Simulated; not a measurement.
# Si(111) with Li: bands and core levels

What would XPS and angle-resolved spectra of Si(111) with Li look like?

Method: DFT, PBE, plane-wave PAW, default files, scalar-relativistic.

**1. Set-up**

The cell holds 32 atoms: 4 Li, 24 Si and 4 H. Its edges and angles: a = 7.679 Å, b = 7.679 Å, c = 24.854 Å, α = 90.0°, β = 90.0°, γ = 60.0°. It derives from Si. How the cell was made: terminated face; group: Li; share of top atoms: 1; rest: H; oxygen in back bonds: 0; lower face: H. Regions: ad, 4 atoms (4 Li); L1, 4 atoms (4 Si); L2, 4 atoms (4 Si); L3, 4 atoms (4 Si); mid, 4 atoms (4 Si); rest, 12 atoms (8 Si and 4 H). Vacuum lies along c.

**2. Relaxing the atoms**

The cut or typed positions aren't at rest, and spectra shift with geometry, so the relaxation comes first. 12 atoms are held to stand for the bulk. A dipole correction cancels the field between unlike faces.

The input, input.yaml:

```yaml
crystal:
  lattice:
    - [7.6791796437, 0.0, 0.0]
    - [3.8395898218, 6.6503646517, 0.0]
    - [0.0, 0.0, 24.8537769138]
  atoms:
    - { symbol: Li, position: [0.0, 0.0, 0.718352666] }
    - { symbol: Li, position: [0.5, 0.0, 0.718352666] }
    - { symbol: Li, position: [0.0, 0.5, 0.718352666] }
    - { symbol: Li, position: [0.5, 0.5, 0.718352666] }
    - { symbol: Si, position: [0.0, 0.0, 0.624201986] }
    - { symbol: Si, position: [0.5, 0.0, 0.624201986] }
    - { symbol: Si, position: [0.0, 0.5, 0.624201986] }
    - { symbol: Si, position: [0.5, 0.5, 0.624201986] }
    - { symbol: Si, position: [0.833333333, 0.333333333, 0.592667423] }
    - { symbol: Si, position: [0.333333333, 0.333333333, 0.592667423] }
    - { symbol: Si, position: [0.833333333, 0.833333333, 0.592667423] }
    - { symbol: Si, position: [0.333333333, 0.833333333, 0.592667423] }
    - { symbol: Si, position: [0.833333333, 0.333333333, 0.498063735] }
    - { symbol: Si, position: [0.333333333, 0.333333333, 0.498063735] }
    - { symbol: Si, position: [0.833333333, 0.833333333, 0.498063735] }
    - { symbol: Si, position: [0.333333333, 0.833333333, 0.498063735] }
    - { symbol: Si, position: [0.166666667, 0.166666667, 0.466529172] }
    - { symbol: Si, position: [0.666666667, 0.166666667, 0.466529172] }
    - { symbol: Si, position: [0.166666667, 0.666666667, 0.466529172] }
    - { symbol: Si, position: [0.666666667, 0.666666667, 0.466529172] }
    - { symbol: Si, position: [0.166666667, 0.166666667, 0.371925483] }
    - { symbol: Si, position: [0.666666667, 0.166666667, 0.371925483] }
    - { symbol: Si, position: [0.166666667, 0.666666667, 0.371925483] }
    - { symbol: Si, position: [0.666666667, 0.666666667, 0.371925483] }
    - { symbol: Si, position: [0.0, 0.0, 0.34039092] }
    - { symbol: Si, position: [0.5, 0.0, 0.34039092] }
    - { symbol: Si, position: [0.0, 0.5, 0.34039092] }
    - { symbol: Si, position: [0.5, 0.5, 0.34039092] }
    - { symbol: H, position: [0.0, 0.0, 0.281647334] }
    - { symbol: H, position: [0.5, 0.0, 0.281647334] }
    - { symbol: H, position: [0.0, 0.5, 0.281647334] }
    - { symbol: H, position: [0.5, 0.5, 0.281647334] }
kpoints:
  mp_grid: { grid: [3, 3, 1] }
scf:
  occupations: { method: fermi_dirac, width: 0.02 }
  n_extra_bands: 23
hamiltonian:
  xc: pbe
  pseudopotentials: { kind: paw }
output:
  forces: true
  write_potential: true
  volumetric_format: []
efield:
  axis: 3
  dipole_correction: true
relax:
  f_tol: 0.03
  max_steps: 70
  constraints: [{ sites: [20, 21, 22, 23, 24, 25, 26, 27, 28, 29, 30, 31] }]
```

Run with:

```console
dft run input.yaml --threads 4 --pin off --max-ram 11264MiB --backend cpu --events-out ev --progress --plain --runs-dir out
```

Numbers of over 12 decimals in the logs are rounded to 6 here.

What it wrote:

```text
scf.n_extra_bands = 23 over 56 filled bands (N_el = 112.0): the run solves 79 bands
Engine: dft, aarch64-unknown-linux-gnu
Pseudopotentials: kind: paw
Pseudopotential: Li, paw, valence charge 3, recommended cutoff 420 eV (normal), Li.paw
Pseudopotential: Si, paw, valence charge 4, recommended cutoff 420 eV (normal), Si.paw
Pseudopotential: H, paw, valence charge 1, recommended cutoff 420 eV (normal), H.paw
Functional definition: PBE
  parameter kappa = 0.804
  parameter beta = 0.066725
  exchange = pbe_x(kappa = kappa, mu = beta*pi^2/3)
  correlation = pbe_c(beta = beta)
Crystal: 32 atoms, lattice volume = 1269.266 Å³
Basis set: ecut = 420 eV, 24761 PW (Γ), exchange–correlation on 108×108×360 points (8 copies of the dense FFT grid, shifted against one another)
Bands: 79, of which v1, the nominal top of the filled ones, is band 56 counted from 1 (55 counted from 0)
Symmetry: 24 space group operations
Space group: P3m1 (ITA 156), of the structure as read, at distance tolerance 1.1e-4 Å
k-points: 3 of 9 (time reversal used)
Non-local potential: Li, projectors of the file, l = 0: 3, l = 1: 2, l = 2: 1
Non-local potential: Si, projectors of the file, l = 0: 2, l = 1: 2, l = 2: 2
Non-local potential: H, projectors of the file, l = 0: 2, l = 1: 1
PAW form: soft (Blöchl's): semilocal exchange-correlation on the pseudo side does not see the compensation charge
PAW one-centre angular grid: Li, 110 points (default); XC on 64 Gauss nodes
PAW one-centre angular grid: Si, 110 points (default); XC on 64 Gauss nodes
PAW one-centre angular grid: H, 110 points (default); XC on 64 Gauss nodes
Initial density: superposition of atomic densities (neutral atoms: chi_scale 0, normalization atom), corrected by the library's trained network
Initial wavefunctions: pseudopotential atomic-orbital guess
Functional: x = pbe(κ = 0.804, μ = 0.219515), c = pbe(β = 0.066725)
SCF iter   1: F=—  HF=-16137.087880 eV  |F-HF|=—  |Δ(HF+E_count)|=         —  Δρ=2.29e-3  dr2=4.73e-1  ethr=1.77e-3  p=0.424 e·Å  D=6.04e-2 V/Å  ΔV_dip=-1.50 eV  dr2_dipole=3.01e-1  V_vac-E_F(+/−)=2.55/4.05 eV  ⟨swp⟩=9.7  Hψ=1439  notcnv=0  defer=28
efield: sawtooth ramp at fractional position 0.9500 (placed from the atoms, in the widest stretch of the axis that holds none; the zero of the levels goes with the place), width 0.1000; the density the first Hamiltonian is built on has a dipole p = 0.424 e·Å; the dipole correction subtracts the counter field D = 6.04e-2 V/Å, which shifts the + side's vacuum level by -1.50 eV against the − side's; the planar-averaged density in the ramp window peaks in size at 1.6e-4 e/Å³
preconditioner: auto → LDOS  [insulator: Δε(μ)=0.114 eV  Ē_g=7.109 eV  σ=0.020 eV  W_gap=0.89  n_scr=134 (ndim 8)  ℏωp=10.6 eV  f_vac=0.439  D(μ)=1.84/eV (n_scr^D=4)  ε∞_Penn≈3.2  β→1.0]
SCF iter   2: F=—  HF=-16137.304940 eV  |F-HF|=—  |Δ(HF+E_count)|=   2.17e-1  Δρ=3.53e-3  dr2=1.84e0  ethr=4.23e-4  p=0.829 e·Å  D=1.18e-1 V/Å  ΔV_dip=-2.94 eV  dr2_dipole=1.21e0  V_vac-E_F(+/−)=2.53/5.47 eV  ⟨swp⟩=4.3  Hψ=509  notcnv=0  defer=43  recentre
SCF iter   3: F=—  HF=-16137.030736 eV  |F-HF|=—  |Δ(HF+E_count)|=   2.74e-1  Δρ=9.10e-4  dr2=5.90e-2  ethr=4.23e-4  p=0.521 e·Å  D=7.43e-2 V/Å  ΔV_dip=-1.85 eV  dr2_dipole=2.97e-2  V_vac-E_F(+/−)=2.57/4.41 eV  ⟨swp⟩=4.0  Hψ=498  notcnv=0  defer=43
SCF iter   4: F=—  HF=-16137.028778 eV  |F-HF|=—  |Δ(HF+E_count)|=   1.96e-3  Δρ=4.61e-4  dr2=1.52e-2  ethr=5.27e-5  p=0.525 e·Å  D=7.49e-2 V/Å  ΔV_dip=-1.86 eV  dr2_dipole=8.40e-3  V_vac-E_F(+/−)=2.60/4.46 eV  ⟨swp⟩=4.0  Hψ=370  notcnv=0  defer=45
SCF iter   5: F=—  HF=-16137.025726 eV  |F-HF|=—  |Δ(HF+E_count)|=   3.05e-3  Δρ=9.54e-5  dr2=1.94e-3  ethr=1.36e-5  p=0.552 e·Å  D=7.87e-2 V/Å  ΔV_dip=-1.96 eV  dr2_dipole=1.34e-3  V_vac-E_F(+/−)=2.60/4.55 eV  ⟨swp⟩=2.7  Hψ=347  notcnv=0  defer=45
SCF iter   6: F=—  HF=-16137.025770 eV  |F-HF|=—  |Δ(HF+E_count)|=   4.45e-5  Δρ=4.53e-5  dr2=2.75e-4  ethr=1.73e-6  p=0.553 e·Å  D=7.89e-2 V/Å  ΔV_dip=-1.96 eV  dr2_dipole=2.06e-4  V_vac-E_F(+/−)=2.60/4.56 eV  ⟨swp⟩=2.0  Hψ=327  notcnv=0  defer=45
SCF iter   7: F=—  HF=-16137.025787 eV  |F-HF|=—  |Δ(HF+E_count)|=   1.72e-5  Δρ=2.07e-5  dr2=3.54e-5  ethr=2.45e-7  p=0.556 e·Å  D=7.92e-2 V/Å  ΔV_dip=-1.97 eV  dr2_dipole=1.15e-7  V_vac-E_F(+/−)=2.59/4.56 eV  ⟨swp⟩=2.0  Hψ=292  notcnv=0  defer=45
SCF iter   8: F=-16137.025782 eV  HF=-16137.025787 eV  |F-HF|=5.24e-6  |Δ(HF+E_count)|=   2.59e-7  Δρ=8.05e-6  dr2=8.23e-6  ethr=2.01e-8  p=0.556 e·Å  D=7.93e-2 V/Å  ΔV_dip=-1.97 eV  dr2_dipole=1.15e-6  V_vac-E_F(+/−)=2.59/4.56 eV  ⟨swp⟩=12.0  Hψ=2093  notcnv=0
WARN: efield: at this solve's end the planar-averaged density reaches 5.25e-5 e/Å³ inside the ramp window [0.9098, 0.0902] (bound 1e-5 e/Å³); the window's nearer edge stands 4.76 Å from this solve's nearest atom along the axis. Its work functions, free energy, forces, stress, dipole, levels and responses can be off, and this figure does not tell by how much. A short vacuum, a low `basis.ecutwfc` or `basis.ecutrho_ratio` and negative occupations (`scf.occupations.method`) can put density there. See the manual's quickstart, § The vacuum guard
SCF 1 converged in 8 iterations: F = -16137.025782 eV  dr2 = 8.23e-6
  greatest PAW one-centre occupation: 1.000 electrons in one spin orbital (limit 2), on the Li atom at site 3 (counted from 0), in its partial waves of l = 0
relax step   1: F+E_penalty+E_count = -16137.02578188 eV  Δ(F+E_penalty+E_count) = +0.000e0 eV  max|allowed force component| = 7.565e-1 eV/Å  Δτ_max = 0.0000 Å  (8 SCF iters, dr2 threshold 2.25e-5 eV, accepted)
Initial density: handed on by an earlier stage of this run
Initial wavefunctions: those handed on with the density
iter 1 solved again at ethr=4.95e-4 eV; its pass at ethr=3.10e-3 eV (dr2=5.54e-1 eV) is discarded
SCF iter   1: F=—  HF=-16137.325256 eV  |F-HF|=—  |Δ(HF+E_count)|=         —  Δρ=2.67e-3  dr2=5.77e-1  ethr=4.95e-4  p=0.556 e·Å  D=7.93e-2 V/Å  ΔV_dip=-1.97 eV  dr2_dipole=1.93e-1  V_vac-E_F(+/−)=2.58/4.55 eV  ⟨swp⟩=1.7  Hψ=846  notcnv=0  defer=37
efield: sawtooth ramp at fractional position 0.9500 (handed on by an earlier solve), width 0.1000; the density the first Hamiltonian is built on has a dipole p = 0.556 e·Å; the dipole correction subtracts the counter field D = 7.93e-2 V/Å, which shifts the + side's vacuum level by -1.97 eV against the − side's; the planar-averaged density in the ramp window peaks in size at 8.2e-5 e/Å³
[...]
SCF iter   6: F=-16137.295906 eV  HF=-16137.295906 eV  |F-HF|=1.62e-8  |Δ(HF+E_count)|=   1.83e-7  Δρ=9.41e-7  dr2=3.39e-8  ethr=8.93e-11  p=0.543 e·Å  D=7.74e-2 V/Å  ΔV_dip=-1.92 eV  dr2_dipole=2.11e-9  V_vac-E_F(+/−)=2.63/4.56 eV  ⟨swp⟩=10.0  Hψ=1576  notcnv=0
WARN: efield: at this solve's end the planar-averaged density reaches 6.82e-5 e/Å³ inside the ramp window [0.9098, 0.0902] (bound 1e-5 e/Å³); the window's nearer edge stands 4.55 Å from this solve's nearest atom along the axis. Its work functions, free energy, forces, stress, dipole, levels and responses can be off, and this figure does not tell by how much. A short vacuum, a low `basis.ecutwfc` or `basis.ecutrho_ratio` and negative occupations (`scf.occupations.method`) can put density there. See the manual's quickstart, § The vacuum guard
SCF 5 converged in 6 iterations: F = -16137.295906 eV  dr2 = 3.39e-8
relax step   5: F+E_penalty+E_count = -16137.29590585 eV  Δ(F+E_penalty+E_count) = -9.082e-4 eV  max|allowed force component| = 6.972e-3 eV/Å  Δτ_max = 0.0097 Å  (6 SCF iters, accepted)
NSCF: frozen V_eff on 3 k-points
the band table was solved once a step of the walk had ended and its energy, with any forces and stress, was formed, with the checks that follow a solve (1619 applications of the Hamiltonian). They found nothing against the state; the energy, forces and stress were not computed again (output.eigenvalues in the input reference)
WARN: The output density's exchange-correlation potential varies sharply where the density is thin. Do not read a vacuum level from v_tot or v_xc, or from such a field of the output density. On a cell that repeats whose density bears no net charge and no dipole along the vacuum's axis use v_es (v_loc + v_h of the components); under efield.dipole_correction with no amplitude use v_es + v_field, which holds any externa [...]
SCF converged after 6 iterations
Free energy (F): -16137.295906 eV
Harris-Foulkes:  -16137.295906 eV  (|F-HF|=1.62e-8)
Internal energy: -16137.290295 eV  (E = F + TS)
E sigma→0 (E₀):  -16137.293101 eV
Entropy (-TS):   -0.005611 eV (-0.175 meV/atom)
Fermi energy:    0.456646 eV
Dipole field:    D = 0.077389 V/Å  (p = 0.542840 e·Å, saw-weighted, corrected)
Work function:   Φ+ = 2.6323 eV   Φ− = 4.5570 eV
Levels:          The Fermi level and band energies are counted from a zero that moves with the ramp; work functions are not
Vacuum region:   at the solve's end the planar-averaged density reaches 6.82e-5 e/Å³ inside the ramp window [0.9098, 0.0902] (bound 1e-5 e/Å³)
--- Per-component energies (eV) ---
  E_band       = -822.568983
  E_kinetic    = 1099.950127
  E_local      = -28869.039678  (includes V_loc(G=0)·N_el)
  E_nonlocal   = 497.569237
  E_hartree    = 13886.825284
  E_xc         = -1394.759749
  E_vxc        = -1211.814705  (∫ρ·V_xc dr)
  E_paw        = -12393.045478  (= ΣΔE_a)
  E_vpaw       = -112.503939  (= ΣTr[D̂ρ^β])
  E_aug_tail   = -0.004881  (compensation charges beyond the density's cutoff)
  E_efield     = 0.021005  (sawtooth field / dipole correction)
  E_vefield    = -0.356097  (∫n·V_field dr)
  E_ewald      = 11035.193836
  E_smearing   = -0.005611  (= −TS)
  E_closure    = -0.000000  (closes the sum)
  Σ components = -16137.295906   (vs F -16137.295906, Δ=0.00e0)
--- Forces (eV/Å), atoms counted from 1 ---
  atom   1  Li    -0.00000000    -0.00000000     0.00054992
  atom   2  Li    -0.00000000    -0.00000000     0.00054992
  atom   3  Li    -0.00000000    -0.00000000     0.00054992
  atom   4  Li    -0.00000000    -0.00000000     0.00054992
  atom   5  Si    -0.00000000    -0.00000000    -0.00073489
  atom   6  Si    -0.00000000    -0.00000000    -0.00073489
  atom   7  Si    -0.00000000    -0.00000000    -0.00073489
  atom   8  Si    -0.00000000    -0.00000000    -0.00073489
  atom   9  Si     0.00000000     0.00000000    -0.00012841
  atom  10  Si     0.00000000     0.00000000    -0.00012841
  atom  11  Si     0.00000000     0.00000000    -0.00012841
  atom  12  Si     0.00000000     0.00000000    -0.00012841
  atom  13  Si    -0.00000000    -0.00000000    -0.00697203
  atom  14  Si    -0.00000000    -0.00000000    -0.00697203
  atom  15  Si    -0.00000000    -0.00000000    -0.00697203
  atom  16  Si    -0.00000000    -0.00000000    -0.00697203
  atom  17  Si     0.00000000     0.00000000     0.00654440
  atom  18  Si     0.00000000     0.00000000     0.00654440
  atom  19  Si     0.00000000     0.00000000     0.00654440
  atom  20  Si     0.00000000    -0.00000000     0.00654440
  atom  21  Si    -0.00000000    -0.00000000    -0.08046128
  atom  22  Si    -0.00000000    -0.00000000    -0.08046128
  atom  23  Si    -0.00000000    -0.00000000    -0.08046128
  atom  24  Si    -0.00000000    -0.00000000    -0.08046128
  atom  25  Si     0.00000000     0.00000000     0.85933909
  atom  26  Si     0.00000000     0.00000000     0.85933909
  atom  27  Si     0.00000000     0.00000000     0.85933909
  atom  28  Si     0.00000000     0.00000000     0.85933909
  atom  29  H     -0.00000000    -0.00000000    -0.77818392
  atom  30  H     -0.00000000    -0.00000000    -0.77818392
  atom  31  H     -0.00000000    -0.00000000    -0.77818392
  atom  32  H     -0.00000000    -0.00000000    -0.77818392
  max |Σ_I F_I| component: 1.88e-4 eV/Å
--- Band table (eV) ---
  k-point 0: bands = [... 52 lower, -0.0184, -0.0184, 0.4104, 0.4104, 0.4935, 1.2088, 1.2088, 1.2088, ... 19 higher]
  k-point 1: bands = [... 52 lower, -0.3068, -0.2045, -0.2045, 0.0069, 0.5550, 0.7854, 1.2950, 1.2950, ... 19 higher]
  k-point 2: bands = [... 52 lower, -0.2840, -0.2049, -0.2049, -0.2049, 0.7635, 0.7635, 0.7635, 2.0971, ... 19 higher]
--- Relaxed structure (5 steps of the walk, 5 accepted, 0 SCFs on fresh bases) ---
  F+E_penalty+E_count = -16137.29590585 eV   max|allowed force component| = 6.972e-3 eV/Å
  atoms:
    - { symbol: Li, position: [0, 2.0155019748466342e-18, 0.726766] }
    - { symbol: Li, position: [0.5, 2.0155019749101236e-18, 0.726766] }
    - { symbol: Li, position: [2.7755575615628914e-17, 0.500000, 0.726766] }
    - { symbol: Li, position: [0.5, 0.500000, 0.726766] }
    - { symbol: Si, position: [0, 1.516434942555938e-19, 0.624835] }
    - { symbol: Si, position: [0.500000, 1.516434940648397e-19, 0.624835] }
    - { symbol: Si, position: [2.7755575615628914e-17, 0.500000, 0.624835] }
    - { symbol: Si, position: [0.5, 0.500000, 0.624835] }
    - { symbol: Si, position: [0.833333, 0.333333, 0.594544] }
    - { symbol: Si, position: [0.333333, 0.333333, 0.594544] }
    - { symbol: Si, position: [0.833333, 0.833333, 0.594544] }
    - { symbol: Si, position: [0.333333, 0.833333, 0.594544] }
    - { symbol: Si, position: [0.833333, 0.333333, 0.498735] }
    - { symbol: Si, position: [0.333333, 0.333333, 0.498735] }
    - { symbol: Si, position: [0.833333, 0.833333, 0.498735] }
    - { symbol: Si, position: [0.333333, 0.833333, 0.498735] }
    - { symbol: Si, position: [0.166667, 0.166667, 0.467019] }
    - { symbol: Si, position: [0.666667, 0.166667, 0.467019] }
    - { symbol: Si, position: [0.166667, 0.666667, 0.467019] }
    - { symbol: Si, position: [0.666667, 0.666667, 0.467019] }
    - { symbol: Si, position: [0.166667, 0.166667, 0.371925483] }
    - { symbol: Si, position: [0.666667, 0.166667, 0.371925483] }
    - { symbol: Si, position: [0.166667, 0.666667, 0.371925483] }
    - { symbol: Si, position: [0.666667, 0.666667, 0.371925483] }
    - { symbol: Si, position: [0.0, 0.0, 0.34039092] }
    - { symbol: Si, position: [0.500000, 0.0, 0.34039092] }
    - { symbol: Si, position: [2.7755575615628914e-17, 0.500000, 0.34039092] }
    - { symbol: Si, position: [0.5, 0.500000, 0.34039092] }
    - { symbol: H, position: [0.0, 0.0, 0.281647334] }
    - { symbol: H, position: [0.500000, 0.0, 0.281647334] }
    - { symbol: H, position: [2.7755575615628914e-17, 0.500000, 0.281647334] }
    - { symbol: H, position: [0.5, 0.500000, 0.281647334] }
```

Elapsed: 30 s, on 4 threads of Arm Neoverse V2, shared host; peak memory 1.8 GiB; 1.9 min of CPU time.

Relaxation path:

| step | energy less that of the first step (eV) | largest force component (eV/Å) |
| --- | --- | --- |
| 1 | 0.0000 | 0.7565 |
| 2 | -0.2559 | 0.1732 |
| 3 | -0.2692 | 0.0464 |
| 4 | -0.2692 | 0.0546 |
| 5 | -0.2701 | 0.0070 |

Forces are held to the 24 operations that the run works with; a distortion that breaks them can't arise in this run.

The atoms that moved most (Å):

| atom | dx | dy | dz | length |
| --- | --- | --- | --- | --- |
| Li1 | 0.000 | 0.000 | 0.209 | 0.209 |
| Li2 | 0.000 | 0.000 | 0.209 | 0.209 |
| Li3 | 0.000 | 0.000 | 0.209 | 0.209 |
| Li4 | 0.000 | 0.000 | 0.209 | 0.209 |
| Si12 | 0.000 | 0.000 | 0.047 | 0.047 |
| Si11 | 0.000 | 0.000 | 0.047 | 0.047 |
| Si10 | 0.000 | 0.000 | 0.047 | 0.047 |
| Si9 | 0.000 | 0.000 | 0.047 | 0.047 |

Numbers from this step:

```
free energy                                                         : -16137.2959 eV
energy at zero smearing                                             : -16137.2931 eV
smearing term TS                                                    : 0.005611 eV
Fermi energy                                                        : 0.4566 eV
symmetry operations                                                 : 24
gap on the k-mesh                                                   : 0.08311 eV
ionisation potential, upper face                                    : 2.679 eV
upper vacuum level less the lowest empty level (Kohn–Sham affinity) : 2.596 eV
ionisation potential, lower face                                    : 4.603 eV
```

The relaxation ends 8.4 meV an atom lower, with a largest force component of 0.0070 eV/Å on the free atoms.

[end of part 1 of 3]

[Logs are printed without paths, hosts, clocks, repeated set-up lines and the standing remarks that a program may print on its own settings, such as how far it seeks lower states.]

[Hosts, paths, dates, database ids (printed as entryN), source tags and the programs' standing remarks are cut or masked in the printed files.]

[Maps of the electrostatic potential energy from the program leave out the sawtooth potential of an applied field or a dipole correction, so their vacuum need not be flat; work functions include it.]
